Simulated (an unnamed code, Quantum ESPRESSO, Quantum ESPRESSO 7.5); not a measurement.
**O₂ in line between two Pb chains: ballistic transmission**

How well does the junction conduct in the ballistic limit? It is: O₂ in line between two Pb chains.

Main program and level: Quantum ESPRESSO 7.5; plane-wave DFT, PBE, GBRV ultrasoft pseudopotentials (cross-check by the unnamed code with PAW datasets).

## Step 1: The structure

The cell holds 12 atoms: 10 Pb and 2 O. Its edges and angles: a = 7.500 Å, b = 7.500 Å, c = 31.320 Å, α = 90.0°, β = 90.0°, γ = 90.0°. Regions: left lead, 5 atoms (5 Pb); channel, 2 atoms (2 O); right lead, 5 atoms (5 Pb). Vacuum lies along a and b. The structure is stacked along c, and the current runs across the ab planes.

Structure file:

```cif
data_structure
_symmetry_space_group_name_H-M 'P 1'
_symmetry_Int_Tables_number 1
_cell_length_a 7.5000
_cell_length_b 7.5000
_cell_length_c 31.3202
_cell_angle_alpha 90.000
_cell_angle_beta 90.000
_cell_angle_gamma 90.000
_cell_volume 1761.76
loop_
_atom_site_label
_atom_site_type_symbol
_atom_site_fract_x
_atom_site_fract_y
_atom_site_fract_z
_atom_site_occupancy
Pb1 Pb 0.50000 0.50000 0.00000 1
Pb2 Pb 0.50000 0.50000 0.09259 1
Pb3 Pb 0.50000 0.50000 0.18518 1
Pb4 Pb 0.50000 0.50000 0.27778 1
Pb5 Pb 0.50000 0.50000 0.37037 1
O6 O 0.50000 0.50000 0.43295 1
O7 O 0.50000 0.50000 0.47446 1
Pb8 Pb 0.50000 0.50000 0.53704 1
Pb9 Pb 0.50000 0.50000 0.62963 1
Pb10 Pb 0.50000 0.50000 0.72222 1
Pb11 Pb 0.50000 0.50000 0.81482 1
Pb12 Pb 0.50000 0.50000 0.90741 1
```

## Step 2: SCF with pw.x

One periodic cell holds a stretch of lead, the junction and more lead; the atoms stay as built.

The input, scf.in:

```
&control
  prefix = 'scf'
  outdir = './out'
  pseudo_dir = './pseudo'
  calculation = 'scf'
  tprnfor = .true.
/
&system
  ibrav = 0
  nat = 12
  ntyp = 2
  ecutwfc = 34
  ecutrho = 170
  occupations = 'smearing'
  smearing = 'mv'
  degauss = 0.01
/
&electrons
  conv_thr = 1e-07
  mixing_beta = 0.25
  electron_maxstep = 120
  mixing_mode = 'local-TF'
/
ATOMIC_SPECIES
  Pb  207.2000  pb_pbe_v1.uspp.F.UPF
  O   15.9990  o_pbe_v1.2.uspp.F.UPF
CELL_PARAMETERS angstrom
  7.50000000000000 0.00000000000000 0.00000000000000
  0.00000000000000 7.50000000000000 0.00000000000000
  0.00000000000000 0.00000000000000 31.32020000000000
ATOMIC_POSITIONS crystal
  Pb  0.500000000000 0.500000000000 0.000000000000
  Pb  0.500000000000 0.500000000000 0.092592001328
  Pb  0.500000000000 0.500000000000 0.185184002656
  Pb  0.500000000000 0.500000000000 0.277776003985
  Pb  0.500000000000 0.500000000000 0.370368005313
  O   0.500000000000 0.500000000000 0.432950619728
  O   0.500000000000 0.500000000000 0.474457378944
  Pb  0.500000000000 0.500000000000 0.537039993359
  Pb  0.500000000000 0.500000000000 0.629631994687
  Pb  0.500000000000 0.500000000000 0.722223996015
  Pb  0.500000000000 0.500000000000 0.814815997344
  Pb  0.500000000000 0.500000000000 0.907407998672
K_POINTS automatic
  1 1 3 0 0 0
```

Command:

```sh
OMP_NUM_THREADS=1 mpirun -n 2 pw.x -nk 1 -in scf.in > scf.out
```

The log of the run:

```text
Program PWSCF v.7.5 starts
[citation notice left out]

     Parallel version (MPI & OpenMP), running on       2 processor cores
     Number of MPI processes:                 2
     Threads/MPI process:                     1

     MPI processes distributed on     1 nodes
[...]
Current dimensions of program PWSCF are:
     Max number of different atomic species (ntypx) = 10
     Max number of k-points (npk) =  40000
     Max angular momentum in pseudopotentials (lmaxx) =  4
     Message from routine setup:
     using ibrav=0 with symmetry is DISCOURAGED, use correct ibrav instead

     R & G space division:  proc/nbgrp/npool/nimage =       2
     Subspace diagonalization in iterative solution of the eigenvalue problem:
     a serial algorithm will be used

     Parallelization info
     --------------------
     sticks:   dense  smooth     PW     G-vecs:    dense   smooth      PW
     Min        1354    1088    276               222498   159268   20280
     Max        1355    1089    277               222519   159279   20287
     Sum        2709    2177    553               445017   318547   40567

     Using Slab Decomposition

     bravais-lattice index     =            0
     lattice parameter (alat)  =      14.1729  a.u.
     unit-cell volume          =   11888.9542 (a.u.)^3
     number of atoms/cell      =           12
     number of atomic types    =            2
     number of electrons       =       152.00
     number of Kohn-Sham states=           91
     kinetic-energy cutoff     =      34.0000  Ry
     charge density cutoff     =     170.0000  Ry
     scf convergence threshold =      1.0E-07
     mixing beta               =       0.2500
     number of iterations used =            8  local-TF  mixing
     Exchange-correlation= SLA  PW   PBE  PBE
                           (   1   4   3   4   0   0   0)

     celldm(1)=  14.172946  celldm(2)=   0.000000  celldm(3)=   0.000000
     celldm(4)=   0.000000  celldm(5)=   0.000000  celldm(6)=   0.000000

     crystal axes: (cart. coord. in units of alat)
               a(1) = (   1.000000   0.000000   0.000000 )
               a(2) = (   0.000000   1.000000   0.000000 )
               a(3) = (   0.000000   0.000000   4.176027 )

     reciprocal axes: (cart. coord. in units 2 pi/alat)
               b(1) = (  1.000000  0.000000  0.000000 )
               b(2) = (  0.000000  1.000000  0.000000 )
               b(3) = (  0.000000  0.000000  0.239462 )

     PseudoPot. # 1 for Pb read from file:
     ./pseudo/pb_pbe_v1.uspp.F.UPF
     Pseudo is Ultrasoft + core correction, Zval = 14.0
     Generated by new atomic code, or converted to UPF format
     Using radial grid of  899 points,  6 beta functions with:
                l(1) =   0
                l(2) =   0
                l(3) =   1
                l(4) =   1
                l(5) =   2
                l(6) =   2
     Q(r) pseudized with  6 coefficients,  rinner =    1.000   1.000   1.000
                                                       1.000   1.000

     PseudoPot. # 2 for O  read from file:
     ./pseudo/o_pbe_v1.2.uspp.F.UPF
     Pseudo is Ultrasoft + core correction, Zval =  6.0
     Generated by new atomic code, or converted to UPF format
     Using radial grid of  737 points,  5 beta functions with:
                l(1) =   0
                l(2) =   0
                l(3) =   1
                l(4) =   1
                l(5) =   2
     Q(r) pseudized with  8 coefficients,  rinner =    0.900   0.900   0.900
                                                       0.900   0.900

     atomic species   valence    mass     pseudopotential
     Pb               14.00   207.20000     Pb( 1.00)
     O                 6.00    15.99900     O ( 1.00)

      8 Sym. Ops. (no inversion) found

   Cartesian axes

     site n.     atom                  positions (alat units)
         1        Pb     tau(   1) = (   0.5000000   0.5000000   0.0000000  )
         2        Pb     tau(   2) = (   0.5000000   0.5000000   0.3866667  )
         3        Pb     tau(   3) = (   0.5000000   0.5000000   0.7733333  )
         4        Pb     tau(   4) = (   0.5000000   0.5000000   1.1600000  )
         5        Pb     tau(   5) = (   0.5000000   0.5000000   1.5466667  )
         6        O      tau(   6) = (   0.5000000   0.5000000   1.8080133  )
         7        O      tau(   7) = (   0.5000000   0.5000000   1.9813467  )
         8        Pb     tau(   8) = (   0.5000000   0.5000000   2.2426933  )
         9        Pb     tau(   9) = (   0.5000000   0.5000000   2.6293600  )
        10        Pb     tau(  10) = (   0.5000000   0.5000000   3.0160267  )
        11        Pb     tau(  11) = (   0.5000000   0.5000000   3.4026933  )
        12        Pb     tau(  12) = (   0.5000000   0.5000000   3.7893600  )

     number of k points=     2  Marzari-Vanderbilt smearing, width (Ry)=  0.0100
                       cart. coord. in units 2pi/alat
        k(    1) = (   0.0000000   0.0000000   0.0000000), wk =   0.6666667
        k(    2) = (   0.0000000   0.0000000   0.0798207), wk =   1.3333333

     Dense  grid:   445017 G-vectors     FFT dimensions: (  60,  60, 250)

     Smooth grid:   318547 G-vectors     FFT dimensions: (  54,  54, 225)

     Estimated max dynamical RAM per process >    1005.63 MB

     Estimated total dynamical RAM >       1.96 GB

     Check: negative core charge=   -0.000002

     Initial potential from superposition of free atoms

     starting charge     151.9765, renormalised to     152.0000

     negative rho (up, down):  1.538E-01 0.000E+00
     Starting wfcs are   98 randomized atomic wfcs

     total cpu time spent up to now is        5.6 secs

     per-process dynamical memory:   235.9 Mb

     Self-consistent Calculation

     iteration #  1     ecut=    34.00 Ry     beta= 0.25
     Davidson diagonalization with overlap
     ethr =  1.00E-02,  avg # of iterations =  2.0

     Threshold (ethr) on eigenvalues was too large:
     Diagonalizing with lowered threshold

     Davidson diagonalization with overlap
     ethr =  7.28E-04,  avg # of iterations =  2.0

     negative rho (up, down):  1.533E-01 0.000E+00

     total cpu time spent up to now is       29.6 secs

     total energy              =   -1704.94174410 Ry
     estimated scf accuracy    <       1.13154043 Ry

     iteration #  2     ecut=    34.00 Ry     beta= 0.25
[...]
negative rho (up, down):  1.556E-01 0.000E+00

[...]
total energy              =   -1704.72448971 Ry
     estimated scf accuracy    <       0.62229198 Ry

     iteration #  3     ecut=    34.00 Ry     beta= 0.25
[...]
negative rho (up, down):  1.556E-01 0.000E+00

[...]
total energy              =   -1704.82155176 Ry
     estimated scf accuracy    <       0.14542103 Ry

     iteration #  4     ecut=    34.00 Ry     beta= 0.25
[...]
negative rho (up, down):  1.575E-01 0.000E+00

[...]
total energy              =   -1704.82418407 Ry
     estimated scf accuracy    <       0.04331645 Ry

     iteration #  5     ecut=    34.00 Ry     beta= 0.25
[...]
negative rho (up, down):  1.583E-01 0.000E+00

[...]
total energy              =   -1704.82055851 Ry
     estimated scf accuracy    <       0.04411430 Ry

     iteration #  6     ecut=    34.00 Ry     beta= 0.25
[...]
negative rho (up, down):  1.585E-01 0.000E+00

[...]
total energy              =   -1704.82325379 Ry
     estimated scf accuracy    <       0.00681054 Ry

     iteration #  7     ecut=    34.00 Ry     beta= 0.25
[...]
negative rho (up, down):  1.607E-01 0.000E+00

[...]
total energy              =   -1704.82369317 Ry
     estimated scf accuracy    <       0.00189875 Ry

     iteration #  8     ecut=    34.00 Ry     beta= 0.25
[...]
negative rho (up, down):  1.618E-01 0.000E+00

[...]
total energy              =   -1704.82422018 Ry
     estimated scf accuracy    <       0.00179932 Ry

     iteration #  9     ecut=    34.00 Ry     beta= 0.25
[...]
negative rho (up, down):  1.641E-01 0.000E+00

[...]
total energy              =   -1704.82434867 Ry
     estimated scf accuracy    <       0.00025332 Ry

     iteration # 10     ecut=    34.00 Ry     beta= 0.25
[...]
negative rho (up, down):  1.650E-01 0.000E+00

[...]
total energy              =   -1704.82439465 Ry
     estimated scf accuracy    <       0.00018176 Ry

     iteration # 11     ecut=    34.00 Ry     beta= 0.25
[...]
negative rho (up, down):  1.653E-01 0.000E+00

[...]
total energy              =   -1704.82440491 Ry
     estimated scf accuracy    <       0.00003882 Ry

     iteration # 12     ecut=    34.00 Ry     beta= 0.25
[...]
negative rho (up, down):  1.650E-01 0.000E+00

[...]
total energy              =   -1704.82441216 Ry
     estimated scf accuracy    <       0.00001438 Ry

     iteration # 13     ecut=    34.00 Ry     beta= 0.25
[...]
negative rho (up, down):  1.649E-01 0.000E+00

[...]
total energy              =   -1704.82441372 Ry
     estimated scf accuracy    <       0.00000164 Ry

     iteration # 14     ecut=    34.00 Ry     beta= 0.25
[...]
negative rho (up, down):  1.649E-01 0.000E+00

[...]
total energy              =   -1704.82441528 Ry
     estimated scf accuracy    <       0.00000058 Ry

     iteration # 15     ecut=    34.00 Ry     beta= 0.25
[...]
negative rho (up, down):  1.648E-01 0.000E+00

[...]
total energy              =   -1704.82441544 Ry
     estimated scf accuracy    <       0.00000023 Ry

     iteration # 16     ecut=    34.00 Ry     beta= 0.25
[...]
negative rho (up, down):  1.649E-01 0.000E+00

[...]
End of self-consistent calculation

          k = 0.0000 0.0000 0.0000 ( 39837 PWs)   bands (ev):

   -26.4112 -20.4218 -19.2617 -18.8319 -18.7674 -18.7674 -18.7607 -18.7607
   -18.7250 -18.7249 -18.7239 -18.7238 -18.7041 -18.5323 -18.3927 -18.3927
   -18.3741 -18.3250 -18.3250 -18.2643 -18.2643 -18.1945 -18.1926 -18.1890
   -18.1890 -18.1872 -18.1853 -18.1731 -18.1712 -18.1602 -18.1583 -18.1519
   -18.1501 -18.1449 -18.1429 -18.1416 -18.1089 -18.1089 -18.0445 -18.0445
   -18.0397 -18.0397 -18.0380 -18.0379 -17.9887 -17.9728 -17.9728 -17.9548
   -17.9548 -17.8059 -17.7408 -16.4895 -12.2538 -10.7610 -10.6356 -10.3373
   -10.1517  -9.5372  -9.2485  -8.2832  -8.0488  -8.0488  -7.9700  -6.9625
    -6.5478  -3.3254  -3.3254  -3.1708  -2.3705  -1.9154  -1.9154  -1.7171
    -1.7171  -1.5837  -1.5837  -1.1172  -1.1172  -0.9104  -0.9104  -0.8134
    -0.2492  -0.2492   0.0487   0.0600   0.0600   0.7439   0.7439   1.0772
     1.0773   1.4870   1.4871

          k = 0.0000 0.0000 0.0798 ( 39814 PWs)   bands (ev):

   -26.4112 -20.4218 -19.2616 -18.8353 -18.7674 -18.7674 -18.7607 -18.7607
   -18.7250 -18.7249 -18.7239 -18.7238 -18.6908 -18.5557 -18.3927 -18.3927
   -18.3484 -18.3250 -18.3250 -18.2643 -18.2643 -18.1945 -18.1926 -18.1891
   -18.1891 -18.1872 -18.1853 -18.1731 -18.1712 -18.1648 -18.1602 -18.1583
   -18.1519 -18.1501 -18.1449 -18.1429 -18.1088 -18.1088 -18.0446 -18.0446
   -18.0397 -18.0397 -18.0380 -18.0379 -17.9727 -17.9727 -17.9720 -17.9549
   -17.9549 -17.8155 -17.7370 -16.4895 -12.2538 -10.7685 -10.6045 -10.4151
   -10.0340  -9.7040  -9.0456  -8.5481  -8.0487  -8.0487  -7.6661  -7.2028
    -6.4373  -3.3254  -3.3254  -3.2599  -2.1658  -1.9028  -1.9028  -1.7715
    -1.7715  -1.4901  -1.4901  -1.2487  -1.2487  -1.1290  -0.7659  -0.7659
    -0.3936  -0.3936   0.1992   0.1992   0.4075   0.6287   0.6287   1.1597
     1.1597   1.1791   1.4598

     the Fermi energy is    -1.2087 ev

!    total energy              =   -1704.82441553 Ry
     estimated scf accuracy    <       0.00000005 Ry
     smearing contrib. (-TS)   =      -0.00365910 Ry
     internal energy E=F+TS    =   -1704.82075643 Ry

     The total energy is F=E-TS. E is the sum of the following terms:
     one-electron contribution =   -1572.30123993 Ry
     hartree contribution      =     833.10367810 Ry
     xc contribution           =    -647.43288420 Ry
     ewald contribution        =    -318.19031040 Ry

     convergence has been achieved in  16 iterations

     negative rho (up, down):  1.649E-01 0.000E+00

     Forces acting on atoms (cartesian axes, Ry/au):

     atom    1 type  1   force =     0.00000000    0.00000000    0.00620629
     atom    2 type  1   force =     0.00000000    0.00000000    0.00302616
     atom    3 type  1   force =     0.00000000    0.00000000    0.00517204
     atom    4 type  1   force =     0.00000000    0.00000000   -0.03317804
     atom    5 type  1   force =     0.00000000    0.00000000   -0.11820637
     atom    6 type  2   force =     0.00000000    0.00000000   -0.02894188
     atom    7 type  2   force =     0.00000000    0.00000000    0.02887049
     atom    8 type  1   force =     0.00000000    0.00000000    0.11818398
     atom    9 type  1   force =     0.00000000    0.00000000    0.03329937
     atom   10 type  1   force =     0.00000000    0.00000000   -0.00514812
     atom   11 type  1   force =     0.00000000    0.00000000   -0.00306904
     atom   12 type  1   force =     0.00000000    0.00000000   -0.00621488

     Total force =     0.178801     Total SCF correction =     0.000533

[...]
=------------------------------------------------------------------------------=
   JOB DONE.
=------------------------------------------------------------------------------=
```

Elapsed: 4.1 min, on 2 MPI ranks of Arm Neoverse V1, shared host; peak memory 1.9 GiB.

This step gave:

```
free energy  : -23195.3178 eV
Fermi energy : -1.209 eV
```

The program's own clock; routines nest. Time by routine:

```csv
routine,wall time (s),calls
PWSCF,245.8,1
electrons,236.6,1
c_bands,152.8,17
cegterg,150.2,34
h_psi,95.94,165
fftw,78.64,17710
vloc_psi,69.32,165
sum_band,42.64,17
newd,20.16,17
calbec,19.59,207
mix_rho,19.06,17
h_psi:calbec,12.98,165
add_vuspsi,12.79,165
s_psi,12.73,165
```

The run needed 16 iterations to bring the estimated error under 1e-07 Ry; the largest force on any atom, held or free, is 3.04 eV/Å.

(Continued in part 2 of 4.)

[Logs are printed without paths, hosts, clocks, repeated set-up lines and the standing remarks that a program may print on its own settings, such as how far it seeks lower states.]

[Hosts, paths, dates, database ids (printed as entryN), source tags and the programs' standing remarks are cut or masked in the printed files.]

[Maps of the electrostatic potential energy from the unnamed code leave out the sawtooth potential of an applied field or a dipole correction, so their vacuum need not be flat; planar profiles and work functions include it.]
